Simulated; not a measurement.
Relaxed sheet of AlPF$_{2}$ (a trial structure of the chair type), cell area A = 13.668 Å²:

```
Al P F
1.0
     3.97264    0.00000    0.00000
    -1.98632    3.44041    0.00000
     0.00000    0.00000   32.00000
Al P F
1 1 2
Direct
  0.33333 0.66667 0.51252
  0.66667 0.33333 0.48926
  0.33333 0.66667 0.56435
  0.66667 0.33333 0.43824
```

Level of theory: DFT PBE+D3(BJ), scalar-relativistic, plane waves, PAW. Plane waves to 420 eV, a k mesh through Γ of 9×9×1 on the computed 4-atom cell and Gaussian smearing (0.02 eV); no spin polarisation. The sheet is isolated along c (Coulomb cut-off).

Under biaxial strain, atoms relaxed, stress positive in compression; ΔE is the free energy at this smearing, of which the stress is the derivative:

| strain (%) | σxx (N/m) | σyy (N/m) | ΔE (meV/cell) | thickness (Å) |
| --- | --- | --- | --- | --- |
| -2 | 1.217 | 1.217 | 19.90 | 4.065 |
| +2 | -1.055 | -1.055 | 18.79 | 4.009 |

Problem. Which in-plane elastic constants follow from the stresses?

Solution. With εxx = εyy = ε the tension along x is (C11 + C12)ε. The central difference gives C11 + C12 = (1.217 − (-1.055))/0.04 = 56.8 N/m and C22 + C12 = 56.8 N/m. The layer modulus for a change of area, (C11 + C22 + 2C12)/4, is 28.4 N/m.

Problem. Do the energies agree?

Solution. The second difference [ΔE(−ε) + ΔE(+ε)]/(A·ε²) = (19.90 + 18.79) meV/(13.668 Å² × 0.0004) × 16.02 N/m per eV/Å² = 113.4 N/m should equal C11 + C22 + 2C12 = 113.6 N/m; they differ by 0.2 %, so the two routes agree. The stress in compression and in tension differ in size because of the third-order constants.

Problem. The unstrained thickness between the outer atoms is 4.035 Å. How does it respond?

Solution. d ln t/dε = (4.009 − 4.065)/(4.035 × 0.04) = -0.35: the sheet thins as it is stretched, as its bonds turn towards the plane.

Problem. The gap on the k mesh is 1.256 eV at −2 %, 1.375 eV unstrained and 1.436 eV at +2 %. What is its slope?

Solution. On the stretched side 30 meV a percent, on the compressed side 60 meV a percent. The slopes differ, though both band edges stay at the same k points of the mesh: the gap curves with strain, or bands of different character cross there.

Wall-clock times with 4 atoms in the input, where recorded: PBE+D3(BJ) cell relaxation, 57 s; PBE+D3(BJ) relaxation (5 runs), 83 s to 1.9 min each. They ran on one thread (processor not recorded). Each time covers all that its run computed. The program was a development build.
